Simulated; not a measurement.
## Ho₂Te₃ under compression: one row to predict

It was reached by relaxing an invented guess, and it needn't be the stable form of this composition.

Level of theory: DFT PBE, scalar-relativistic, plane waves, PAW, and for the lanthanide a 4f-in-core norm-conserving potential. Cutoff 690 eV, Γ-centred 8×8×4 mesh (5-atom cell), Gaussian smearing of 0.01 eV, no spin polarisation.

```
Ho Te
1.0
     4.21837    0.00000    0.00000
     0.00000    4.21837    0.00000
     0.00000    0.00000    8.74050
Ho Te
2 3
Direct
  0.50000 0.00000 0.26013
  0.00000 0.50000 0.73987
  0.00000 0.50000 0.36968
  0.50000 0.00000 0.63032
  0.50000 0.50000 0.00000
```

The cell was set to several volumes, with shape and atoms relaxed at each where symmetry leaves them free. Pressure is positive in compression, and energies count from the lowest row.

| row | V (Å³/atom) | P (GPa) | ΔE (meV/atom) | gap on mesh (eV) |
| --- | --- | --- | --- | --- |
| 1 | 27.374 | 8.97 | 93.7 | 0.00 |
| 2 | 28.307 | ? | ? | ? |
| 3 | 29.240 | 3.79 | 20.8 | 0.00 |
| 4 | 30.174 | 1.73 | 4.9 | 0.00 |
| 5 | 31.107 | 0.00 | 0.0 | 0.00 |
| 6 | 32.040 | -1.51 | 4.5 | 0.02 |
| 7 | 32.973 | -2.82 | 17.2 | 0.10 |
| 8 | 34.217 | -4.28 | 45.0 | 0.20 |

Task: Find B = −V·ΔP/ΔV from rows 4 and 6 and from rows 1 and 3, and from the two its slope B′ and its value B0 at zero pressure.

Result: Rows 4 and 6 give −(30.174 + 32.040)/2 × (-1.51 − (1.73))/(32.040 − 30.174) = 54.0 GPa at a mean pressure of 0.11 GPa. Rows 1 and 3 give −(27.374 + 29.240)/2 × (3.79 − (8.97))/(29.240 − 27.374) = 78.6 GPa at a mean pressure of 6.38 GPa. So B′ = (78.6 − 54.0)/(6.38 − (0.11)) = 3.92 and B0 = 54.0 − 3.92 × (0.11) = 53.6 GPa. A third-order Birch–Murnaghan fit to all the energies gives B0 = 54.3 GPa and B′ = 4.1.

Task: Estimate the pressure and energy of row 2.

Result: From row 5, V0 = 31.107 × (1 + (0.00)/53.6) = 31.107 Å³/atom. Murnaghan's form P = (B0/B′)·[(V0/V)^B′ − 1] gives (53.6/3.92) × [(31.107/28.307)^3.92 − 1] = 6.12 GPa; the computed pressure is 6.20 GPa, so the estimate is off by -0.08 GPa. The work of compression from row 3, with the mean of the two pressures, gives ΔE = 20.8 + (6.12 + 3.79)/2 × (29.240 − 28.307)/160.2 × 1000 = 49.7 meV/atom (1 eV/Å³ = 160.2 GPa); the computed value is 49.8 meV/atom. It has no gap on its mesh.

These runs have no spin–orbit coupling, which can matter for Te. The zero gap may come from the functional, which often closes small gaps, or the cell may be a true semimetal. All volumes keep the k mesh of the relaxed cell. Symmetry constrained the relaxation, so the result can be a saddle point.

The lanthanide is trivalent by construction, without f bands, f moments or other valences.

Wall times with 5 atoms in the input, where recorded: PBE cell relaxation (2 runs), 34 s to 2.9 min each; PBE fixed-volume relaxation (7 runs), 2.1 to 2.7 min each. They ran on one thread of Intel Xeon Platinum 8375C (Ice Lake). Launch command: `dft run input.yaml --threads 1 --pin off --max-ram 2816MiB --backend cpu --events-out ev --progress --plain --runs-dir out`. Each time covers all that its run computed. The hosts were shared, so the times are rough. The program was a development build.
